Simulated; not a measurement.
In₄PN₃ (ordering on zincblende): the band gap by level of theory

All numbers come from a PAW code. Simulation only: non-magnetic, and no claim that this is the phase found in nature.

Structure: an ordered 8-atom cell of In₄PN₃ on the zincblende lattice (Amm2), at its r2SCAN minimum. It is orthorhombic, Amm2 (No. 38); a = 3.691 Å, b = 7.435 Å, c = 10.442 Å in the conventional setting, 17.91 Å³ an atom. N has 4 In at 2.21–2.26 Å; N has 4 In at 2.16–2.27 Å; P has 4 In at 2.42–2.44 Å; In has 4 N at 2.26–2.27 Å; In has 3 N at 2.21 Å and 1 P at 2.44 Å; In has 2 N at 2.16 Å and 2 P at 2.42 Å.

```yaml
crystal:
  lattice:
    - [3.69118, 0.00000, 0.00000]
    - [0.00000, 3.71756, 5.22075]
    - [0.00000, -3.71756, 5.22075]
  atoms:
    - { symbol: N, position: [0.00000, 0.99998, 0.99998] }
    - { symbol: N, position: [0.50000, 0.99785, 0.50115] }
    - { symbol: N, position: [0.50000, 0.50115, 0.99785] }
    - { symbol: P, position: [0.00000, 0.50309, 0.50309] }
    - { symbol: In, position: [0.50000, 0.87532, 0.87532] }
    - { symbol: In, position: [0.00000, 0.90557, 0.36385] }
    - { symbol: In, position: [0.00000, 0.36385, 0.90557] }
    - { symbol: In, position: [0.50000, 0.35319, 0.35319] }
```

Relaxed lattice by functional, symmetry kept:
```
functional  k mesh  a (Å)  b (Å)   c (Å)  volume (Å³/atom)
       PBE   6×4×4  3.726  7.506  10.561             18.46
    r2SCAN   6×4×4  3.691  7.435  10.442             17.91
```

Band edges at fixed r2SCAN geometry:
```
  level  k mesh             gap (eV)      kind            edges  least direct gap (eV)       rough cost
    PBE   8×4×4  none (overlap 0.14)         –                –                      –  70 core-seconds
PBE+SOC   8×4×4  none (overlap 0.16)         –                –                      –   5 core-minutes
 r2SCAN   8×4×4  none (overlap 0.06)         –                –                      –  90 core-seconds
  HSE06   4×4×4                 0.08  indirect  Σ₀–Γ (0.60) → Γ                   0.34  14 core-minutes
```
All runs use a smearing of 0.02 eV.
Wave cutoffs: 420 eV, 500 eV (r2SCAN).
Points off the special ones are mesh points or PBE's searched band edges, reused at the other levels.
Costs come from shared machines and give only the order; PBE's includes the band path. The runs had 4 threads of Arm Neoverse V1, on a shared host.

With HSE06 the valence top lies at Σ₀–Γ (0.60 of the way from Σ₀) and the conduction bottom at Γ, 0.08 eV higher; the smallest vertical gap, at Γ–Y (0.30 of the way from Γ), is 0.34 eV. PBE+SOC gives no gap: the lowest nominally empty band dips 0.16 eV below the top of the last filled one (its bottom at Γ–Z (0.20 of the way from Γ), the top at Σ₀–Γ (0.60 of the way from Σ₀)), so the cell is a metal or semimetal at this level.

The levels disagree on the kind of gap: indirect with HSE06; no gap with PBE, PBE+SOC, r2SCAN.

Only the levels marked +SOC include spin-orbit coupling.

The meshes of the hybrids are coarse, so their gaps aren't converged to the digits shown.
